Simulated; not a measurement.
# ZrS (rocksalt): a single-point run

Wanted: a converged single-point run for ZrS (rocksalt), and a check of what comes out. The structure is shown as the input types it.

Method: DFT PBE, scalar-relativistic, plane waves, PAW.

1 further run of the same task is left out (it didn't finish). Runs told in other sessions of the task aren't counted.

### 1 The starting structure

The structure is cubic, space group Fm-3m (No. 225). The conventional cell has a = 2.766 Å, b = 2.766 Å, c = 2.766 Å, α = 90.00°, β = 90.00°, γ = 90.00°. Around Zr (site symmetry m-3m) lie 14 S at 1.38 to 2.40 Å and 12 Zr at 1.96 Å. S (site symmetry m-3m) has 14 Zr at 1.38 to 2.40 Å and 12 S at 1.96 Å in its first shell of neighbours.

Coordinates:

```cif
data_structure
_symmetry_space_group_name_H-M 'Fm-3m'
_symmetry_Int_Tables_number 225
_cell_length_a 2.7659
_cell_length_b 2.7659
_cell_length_c 2.7659
_cell_angle_alpha 90.000
_cell_angle_beta 90.000
_cell_angle_gamma 90.000
_cell_volume 21.16
loop_
_atom_site_label
_atom_site_type_symbol
_atom_site_symmetry_multiplicity
_atom_site_Wyckoff_symbol
_atom_site_fract_x
_atom_site_fract_y
_atom_site_fract_z
_atom_site_occupancy
Zr1 Zr 4 b 0.50000 0.00000 0.00000 1
S1 S 4 a 0.00000 0.00000 0.00000 1
```

### 2 The run

Input file input.yaml:

```yaml
crystal:
  lattice:
    - [0.0, 1.38295543, 1.38295543]
    - [1.38295543, 0.0, 1.38295543]
    - [1.38295543, 1.38295543, 0.0]
  atoms:
    - { symbol: Zr, position: [0.5, 0.5, 0.5] }
    - { symbol: S, position: [0.0, 0.0, 0.0] }
basis:
  ecutwfc: 420
  ecutrho_ratio: 4
kpoints:
  mp_grid: { grid: [12, 12, 12] }
hamiltonian:
  xc: pbe
scf:
  occupations: { method: gaussian, width: 0.05 }
  max_iter: 50
output:
  forces: true
  stress: true
```

Run with:

```bash
dft run input.yaml --threads 4 --pin off --max-ram 7168MiB --backend cpu --events-out ev --progress --plain --runs-dir out
```

Q: Will this input give a usable result? If not, why, and what should change?

The run converged and reported no error. It gives a pressure of 9978 GPa, which is large; a structure far from rest gives such values too, whatever the setting.

A unit slip has squeezed all distances to about half. The shortest distance in the input is 1.38 Å, between atoms 1 (Zr) and 2 (S).

What to do: give the lengths in the unit that the input reads.

Of two timed runs behind this (inputs of 2 atoms), the shorter took 0.49 s of wall time and the longer 0.95 s, on 4 threads of Arm Neoverse V1. Of these: PBE single point, 0.95 s. The hosts were shared, so the times are rough. The program was a development build.
